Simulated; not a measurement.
All numbers below come from DFT PBE, scalar-relativistic, plane waves, PAW. The final run on the 14-atom cell used 420 eV, a Γ-centred 10×8×2 mesh, 0.10 eV smearing and no spin polarisation.

Energies over the elements count from the elements' standard structures at the same level, with no fitted energy shifts.

Problem. Give a relaxed trial structure of an orthorhombic metal with formula Ge4S3, with a formation energy near −0.08 eV/atom and a density near 3.3 g/cm³, in a cell of 14 atoms.

Solution. Ge4S3, space group Pmm2 (No. 25). Around Ge on its first site lie 2 S at 2.34 Å and 2 Ge at 2.44 Å; Ge on its second site has 2 S at 2.30 Å and 2 Ge at 2.46 Å; around Ge on its third site lie 4 Ge at 2.44–2.46 Å; S on its first site is surrounded by 2 Ge at 2.34 Å; 10 more sites not described.

```
Ge S
1.0
     3.63458    0.00000    0.00000
     0.00000    3.98675    0.00000
     0.00000    0.00000   26.51720
Ge S
8 6
Direct
  0.50000 0.50000 0.45555
  0.00000 0.00000 0.33998
  0.00000 0.50000 0.39443
  0.50000 0.50000 0.69858
  0.00000 0.00000 0.81431
  0.50000 0.00000 0.75311
  0.50000 0.50000 0.11370
  0.50000 0.00000 0.05901
  0.50000 0.00000 0.50176
  0.50000 0.00000 0.28670
  0.00000 0.50000 0.64550
  0.00000 0.50000 0.86063
  0.00000 0.50000 0.16638
  0.00000 0.00000 0.00636
```

| Property | Result |
| --- | --- |
| Volume per atom | 27.4 Å³ |
| Density | 3.3 g/cm³ |
| Energy over the elements | −0.08 eV/atom |
| Gap on the 10×8×2 mesh of the 14-atom cell | 0 eV (a metal) |

It was reached by relaxing an invented guess, and it needn't be the stable form of this composition. The answer needn't be unique; the calculation gave this one.

No dispersion correction is applied, so the spacing and binding between layers, chains or molecules are poorly described. The reference form of S is held partly by dispersion forces, which this level lacks. A later test with randomly moved atoms ended 2 meV/atom lower on a coarse mesh, in Pm at a loose tolerance, which is no clear verdict on its stability.

Cost: 3 of the runs behind this (PBE cell relaxation; inputs of 14 atoms) took 75 s to 9.6 min of wall time each, on 1 to 4 threads of Intel Xeon Platinum 8259CL (Skylake/Cascade Lake). Launch command of the longest: `dft run input.yaml --threads 4 --pin off --max-ram 10240MiB --backend cpu --events-out ev --progress --plain --runs-dir out`. The hosts were shared, and the program was a development build.
